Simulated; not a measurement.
The numbers come from plane-wave PAW DFT: LDA, no spin polarisation, 420 eV, 4×4×4 (shifted by 0, 0, 0.5 steps) k points, gaussian occupations (width 0.017 eV). Nothing was relaxed.

Computed maps in the lattice plane spanned by b (left to right, 5.15 Å, 16 points from zero) and c (bottom to top, 5.09 Å, 15 points from zero), 80° apart, at height 0.697 along a. The fields are smooth PAW ones with compensation charges, not the true ones near nuclei.

Valence density. Digits on a logarithmic scale: 0 up to 0.03 e/Å³, each further digit a factor of 1.6, 9 from 1.3 e/Å³ up:
```
9986444444457999
9986444444457999
9986444444446899
8865334444444678
6653334444444456
4443345565544334
4443456787654333
4444457999975433
4444457999986433
4444457999996443
4444446799986543
4444334567766544
6544333455556666
8754333334456899
9975433333457999
```

Problem. The cell is PaAs2. Which atoms lie within 0.2 Å of this plane, and where (fractions of b and c)?

Solution. As at (0.54, 0.37), Pa at (0.96, 0.91). The whole cell:
```xyz
6
Lattice="5.1910 0.1454 0.6252 0.4752 4.9084 1.4733 0.7032 -0.6494 5.0033" Properties=species:S:1:pos:R:3 pbc="T T T"
As    0.4777    0.9504    0.5838
As    4.1379    2.5201    3.1024
As    2.5611    0.4309    2.6723
As    3.0516    1.8976    5.5272
Pa    1.4510    3.0376    3.4098
Pa    4.5147    4.2023    6.3948
```

Origin: a disordered cell, so it need not be a known compound. Caveats: many states at the Fermi level without spin polarisation, so a magnetic state may lie lower; the k mesh is coarse if the cell is a metal; atoms or cell far from equilibrium.

Cost: the run behind this (6 atoms in its input) took 33 s of wall time on 2 threads (processor not recorded). The program was a development build.
